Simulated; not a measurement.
**LaMg3 in the BiF3-type structure**

Level of theory: DFT, PBEsol, scalar-relativistic, no spin polarisation; plane waves to 420 eV with PAW datasets, 8×8×8 k-mesh, Gaussian smearing of 0.05 eV; PAW files: the program's generated set soft_2.

```yaml
crystal:
  lattice:
    - [0.00000, 3.71498, 3.71498]
    - [3.71498, 0.00000, 3.71498]
    - [3.71498, 3.71498, 0.00000]
  atoms:
    - { symbol: La, position: [0.00000, 0.00000, 0.00000] }
    - { symbol: Mg, position: [0.50000, 0.50000, 0.50000] }
    - { symbol: Mg, position: [0.25000, 0.25000, 0.25000] }
    - { symbol: Mg, position: [0.75000, 0.75000, 0.75000] }
```

The compound is reported in the structure type of the start.

Cell and atoms are those of this level's equilibrium.

The cell has space group Fm-3m (read at 0.01 Å). In it the stress is -0.01, -0.01, -0.01, 0.00, 0.00, 0.00 GPa and the largest force component 0.000 eV/Å. Each change below starts from this cell, without further relaxation. Stress is in GPa, positive in compression, in the order xx, yy, zz, yz, xz, xy; energies are counted from the cell above and are free energies with the smearing's entropy, which match forces and stress in a metal.

Task: What happens when atom 4 (Mg) is moved by 0.20 Å along x?

Result: The energy changes by 64.9 meV per cell, and the force on it along the shift is -0.651 eV/Å (−F/u = 3.25 eV/Å²). Stress: 0.04, 0.24, 0.24, 0.94, 0.00, 0.00.
```tsv
atom	Fx (eV/Å)	Fy	Fz
La1	0.517	0.000	0.000
Mg2	0.171	0.000	0.000
Mg3	-0.037	0.000	0.000
Mg4	-0.651	0.000	0.000
```
In a harmonic crystal the energy would rise by −½F·u = ½ × 3.25 × 0.20² eV = 65.1 meV, which matches.

Task: What stress follows from an engineering strain of 2 % in yy, atoms carried along?

Result: -0.56, -1.15, -0.56, 0.00, 0.00, 0.00 GPa; the energy changes by 7.6 meV per cell.
The change of the stress over the strain gives a clamped-atom stiffness of about 57 GPa for this component, a secant value that lies under the elastic constant in tension and over it in compression, by several per cent for each per cent of strain.
In a harmonic crystal the energy would rise by V(½Cε² − σ₀ε), with σ₀ the stress of the unstrained cell, = 7.4 meV, which matches.

Scalar-relativistic only: spin–orbit splittings of the heavy atoms' levels are missing.

Time and hardware: 3 timed runs behind this (PBEsol single point; inputs of 4 atoms) took 3.9 to 12 s of wall time each, on 4 threads (processor not recorded). The program was a development build.
